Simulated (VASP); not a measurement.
Ge3P4:

```
Ge P
1.0
     5.61873   -1.92000    0.00000
     5.61873    1.92000    0.00000
    -1.61794    0.00000    6.06058
Ge P
3 4
Cartesian
  0.0000 0.0000 0.0000
  6.6013 0.0000 3.9148
  3.0182 0.0000 2.1458
  7.3786 0.0000 0.0277
  2.2409 0.0000 6.0329
  0.5253 0.0000 2.5284
  9.0942 0.0000 3.5322
```

The cell was built by a generator and needn't be a form met in nature.

| Property | Result |
| --- | --- |
| Program | VASP 6.6.1 |
| Task | relaxation of cell and atoms |
| Functional | PBE |
| Potentials or basis | VASP PAW PBE potentials, release 64 (Ge_d, P) |
| Cutoff | 520 eV |
| k mesh | 8 × 8 × 6 |
| Occupations | gaussian, width 0.1 eV |
| Spin | no spin polarisation |

At the start: pressure -0.1 GPa; volume 18.68 Å³/atom.

How do energy, volume and symmetry change on relaxing?

Over 24 steps the energy falls by 23.8 meV/atom and the volume is 19.17 Å³/atom (+2.6 %); space group C2/m (No. 12, to 0.05 Å).

Step by step:
| step | energy change (eV) | largest force (eV/Å) | pressure (GPa) | volume (Å³) |
| --- | --- | --- | --- | --- |
| 1 | 0.0000 | 0.5488 | -0.05 | 130.76 |
| 2 | -0.0805 | 0.4478 | 0.42 | 130.61 |
| 3 | -0.0871 | 0.5255 | 0.74 | 130.53 |
| 4 | -0.1253 | 0.2537 | 0.31 | 132.22 |
| 5 | -0.1306 | 0.2537 | 0.05 | 133.25 |
| 6 | -0.1443 | 0.1221 | -0.17 | 134.17 |
| 7 | -0.1449 | 0.1668 | -0.26 | 134.45 |
| 8 | -0.1529 | 0.1573 | 0.04 | 134.07 |
| 9 | -0.1571 | 0.1930 | 0.51 | 133.55 |
| 10 | -0.1623 | 0.1003 | 0.12 | 134.33 |
| 11 | -0.1626 | 0.1394 | -0.20 | 134.80 |
| 12 | -0.1628 | 0.1287 | -0.14 | 134.67 |
| 13 | -0.1645 | 0.0656 | -0.15 | 134.59 |
| 14 | -0.1652 | 0.0352 | -0.14 | 134.50 |
| 15 | -0.1659 | 0.0284 | 0.05 | 134.08 |
| 16 | -0.1659 | 0.0282 | 0.13 | 134.02 |
| 17 | -0.1659 | 0.0290 | 0.05 | 134.05 |
| 18 | -0.1659 | 0.0282 | 0.12 | 134.03 |
| 19 | -0.1662 | 0.0210 | 0.02 | 134.12 |
| 20 | -0.1662 | 0.0223 | -0.01 | 134.15 |
| 21 | -0.1663 | 0.0169 | 0.03 | 134.13 |
| 22 | -0.1663 | 0.0142 | 0.00 | 134.14 |
| 23 | -0.1663 | 0.0140 | 0.01 | 134.14 |
| 24 | -0.1663 | 0.0059 | -0.04 | 134.16 |

Final structure:
```cif
data_structure
_symmetry_space_group_name_H-M 'P 1'
_symmetry_Int_Tables_number 1
_cell_length_a 5.9083
_cell_length_b 5.9083
_cell_length_c 6.5183
_cell_angle_alpha 101.716
_cell_angle_beta 101.716
_cell_angle_gamma 37.130
_cell_volume 134.16
loop_
_atom_site_label
_atom_site_type_symbol
_atom_site_fract_x
_atom_site_fract_y
_atom_site_fract_z
_atom_site_occupancy
Ge1 Ge 0.00000 0.00000 0.00000 1
Ge2 Ge 0.68082 0.68082 0.63216 1
Ge3 Ge 0.31918 0.31918 0.36784 1
P1 P 0.66145 0.66145 0.98403 1
P2 P 0.33855 0.33855 0.01597 1
P3 P 0.10961 0.10961 0.41301 1
P4 P 0.89039 0.89039 0.58699 1
```

Run time: the PBE cell relaxation behind this (7 atoms in its input) took 18 min of wall time on 4 MPI ranks of Intel Xeon 6975P-C (Granite Rapids). The command was `mpirun -np 4 vasp_std > vasp.out`. The host was shared, so the time is rough.
